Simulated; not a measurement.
A set of 12 reactions (hydrogen abstraction), with CCSD(T)/CBS values in kJ/mol:

| reaction | ΔE |
| --- | --- |
| `C[SiH](F)S` + `F[C](F)F`• → `C[SiH](F)[S]`• + `FC(F)F` | -81.5 |
| `[F][AlH][Br]` + `F[C](F)F`• → `[F][Al][Br]`• + `FC(F)F` | -107.7 |
| `C[SiH](F)S` + F• → `C[SiH](F)[S]`• + H–F | -198.6 |
| `O[SiH2][SiH](O)F` + `[SiH3]`• → `O[SiH][SiH](O)F`• + SiH₄ | -9.6 |
| `N[SiH](O)F` + `[OH]`• → `N[Si](O)F`• + H₂O | -99.3 |
| `[SiH3][O][InH2]` + `F[C](F)F`• → `[SiH3][O][InH]`• + `FC(F)F` | -167.0 |
| `[CH]F` + H• → `[C]F`• + H₂ | -122.8 |
| `[NH2][GeH]([F])[Cl]` + F• → `[NH2][Ge]([F])[Cl]`• + H–F | -219.5 |
| `C[SiH2]F` + H• → `C[SiH]F`• + H₂ | -39.8 |
| `[OH][SnH2][F]` + `F[C](F)F`• → `[OH][SnH][F]`• + `FC(F)F` | -148.2 |
| `[NH2][AlH2]` + H• → `[NH2][AlH]`• + H₂ | -81.9 |
| `O[SiH2][SiH](O)Cl` + `F[C](F)F`• → `O[SiH][SiH](O)Cl`• + `FC(F)F` | -84.8 |

Program: an electronic-structure code. Geometries: PBE0-D4/def2-TZVP. ΔE: electronic, gas phase. CCSD(T)/CBS is the MP2 limit (def2-TZVPP, def2-QZVPP) plus CCSD(T) − MP2 in def2-TZVPP, frozen cores. Small cases extrapolate CCSD(T) itself. Functionals use def2-TZVPP. B3LYP here is the variant with VWN-RPA as its local correlation; programs differ in this. No spin–orbit coupling; open shells (•) take unrestricted orbitals. Spin–orbit coupling would lower the free atoms: a little for F. Elements past krypton have def2 core potentials. For Br, Ge, In, Sn outer-core shells are correlated without core-valence functions, so the limit isn't a true one: a few kJ/mol of doubt a bond, and 10 to 20 or more in all where bonds break to atoms. Scalar relativity is left out up to krypton. Each species was taken in one conformer, which may not be the lowest.

(1) Give the mean, mean absolute and largest difference (level minus CCSD(T)/CBS, kJ/mol) for: PBE0-D4, B3LYP-D4, ωB97X-V, ωB97M-V, B2PLYP, PBE0, B3LYP, MP2/def2-TZVPP, SCS-MP2/def2-TZVPP, CCSD/def2-TZVPP, CCSD(T)/def2-TZVPP, MP2/def2-QZVPP, SCS-MP2/def2-QZVPP, CCSD/CBS(def2). (Best estimate.)

The largest T1 diagnostic in the set is 0.020, for `[C]F`• (customary mark 0.045).

CCSD(T)/CBS is a level of theory with its own doubt, and the functionals carry their triple-zeta basis error, so these figures describe this set and don't rank the functionals.

Answers

(1) The program gave:
```
             level  mean  mean absolute  largest
           PBE0-D4   1.5            3.6     10.8
          B3LYP-D4  -2.9            6.8    -12.8
           ωB97X-V   7.4            8.0     12.8
           ωB97M-V   3.1            5.2     11.7
            B2PLYP  -0.5            3.6     -6.8
              PBE0   1.1            3.6      9.4
             B3LYP  -3.5            6.6    -13.8
    MP2/def2-TZVPP  -1.7            7.0    -15.1
SCS-MP2/def2-TZVPP   1.5            3.9      8.5
   CCSD/def2-TZVPP   4.7            6.4     21.9
CCSD(T)/def2-TZVPP   2.9            3.7     12.9
    MP2/def2-QZVPP  -3.6            9.0    -22.1
SCS-MP2/def2-QZVPP  -0.2            3.0      6.0
    CCSD/CBS(def2)   1.8            2.8      9.0
```

Wall-clock times of runs on species here (2 to 10 atoms): PBE0-D4/def2-TZVPP single point (30 runs), 0.05 to 11 s each on 2 to 4 threads; wB97X-V/def2-TZVPP single point (30 runs), 0.15 to 26 s each on 2 to 4 threads; wB97M-V/def2-TZVPP single point (30 runs), 0.15 to 42 s each on 2 to 4 threads; CCSD(T)/def2-TZVPP single point (30 runs), 0.1 s to 5.9 min each on 2 to 4 threads, plus one NVIDIA H100 GPU for 7 of the runs; MP2/def2-QZVPP single point (19 runs), 2.8 to 44 s each on 2 to 4 threads, plus one NVIDIA H100 GPU for 3 of the runs; PBE0-D4/def2-TZVP vibrational analysis (27 runs), 0.15 s to 4.4 min each on 2 to 4 threads. They ran on various AMD EPYC and Arm Neoverse processors (where recorded). Some hosts and some GPUs were shared, and the program was a development build.
